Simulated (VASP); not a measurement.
Runs of VASP 6.6.1 on Be3P2. It takes space group P6/mmm (No. 191, hexagonal). Conventional cell: a = 5.412 Å, b = 5.412 Å, c = 2.824 Å, α = 90.00°, β = 90.00°, γ = 120.00°. Be (site symmetry mmm) is surrounded by 4 P at 2.11 Å. P (site symmetry -6m2) is surrounded by 6 Be at 2.11 Å. The cell was built by a generator and needn't be a form met in nature.

| task | cell | k mesh | cutoff (eV) | mesh quality | gap on the mesh (eV) | pressure (GPa) | relaxed volume (Å³/atom) |
| --- | --- | --- | --- | --- | --- | --- | --- |
| relaxation of cell and atoms | relaxed | 6 × 6 × 6 | 600 | coarse | none | 0.1 | (a) |
| single point | P6/mmm, 15.94 Å³/atom | 9 × 9 × 12 | 520 | not flagged | none | 0.0 | - |
| single point | P6/mmm, 14.33 Å³/atom | 6 × 6 × 6 | 520 | coarse | none | 17.3 | - |
| single point | P6/mmm, 15.8 Å³/atom | 6 × 6 × 6 | 520 | not flagged | none | 0.1 | - |
| relaxation of cell and atoms | relaxed | 9 × 9 × 12 | 600 | not flagged | none | 0.0 | 15.93 |

Alike in all rows: level PBE; potentials or basis VASP PAW PBE potentials, release 64 (Be, P); no spin polarisation; smearing gaussian 0.1 eV.

Fill in the values left out.

(a) 15.86.

Caveats: some runs use coarse meshes; so large a pressure means that the cell lies far from this level's equilibrium, or that cutoff or potentials fall short (some runs).

A gap of «none» marks a metal or a gap under the smearing width.

Wall-clock times with 5 atoms in the input: PBE single point (3 runs), 16 to 38 s each; PBE cell relaxation (2 runs), 86 to 92 s each. They ran on one MPI rank of Intel Xeon 6975P-C (Granite Rapids). Launch command: `mpirun -np 1 vasp_std > vasp.out`. Each time covers all that its run computed. The hosts were shared, so the times are rough.
